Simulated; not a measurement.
## Nb₃Sn: reading a single point

```
Nb Sn
1.0
     5.14785    0.00000    0.00000
     0.00000    5.14785    0.00000
     0.00000    0.00000    5.14785
Nb Sn
6 2
Direct
  0.25000 0.00000 0.50000
  0.50000 0.75000 0.00000
  0.75000 0.00000 0.50000
  0.50000 0.25000 0.00000
  0.00000 0.50000 0.75000
  0.00000 0.50000 0.25000
  0.00000 0.00000 0.00000
  0.50000 0.50000 0.50000
```

The numbers come from plane-wave PAW DFT: r2SCAN, no spin polarisation, 500 eV, 7×7×7 Γ-centred k points, fermi-dirac occupations (width 0.0117 eV). Nothing was relaxed.

Are the atoms at rest?

The forces vanish by the symmetry of the sites.

Describe some of the short contacts.

Nb–Nb at 2.57 Å: least valence density 0.49 e/Å³ and ELF 0.30 there. Nb–Sn at 2.88 Å: least valence density 0.27 e/Å³ and ELF 0.20 there. These are pseudo-fields; inside the PAW spheres they differ from the all-electron ones.

Which element gives electrons and which takes them?

Bader charges in e: Nb +0.31, Sn -0.94. In the mean Nb gives up most and Sn takes most.

Is there a gap?

It is a metal, with about 9.9 states/eV a cell as the mean within 0.25 eV of the Fermi level, mostly Nb d (84 %).

Origin: a known structure type with other elements, at an estimated volume, so it need not be a known compound. Caveats: many states at the Fermi level without spin polarisation, so a magnetic state may lie lower; atoms or cell far from equilibrium.

The run behind this (8 atoms in its input) took 75 s of wall time on one thread (processor not recorded). The program was a development build.
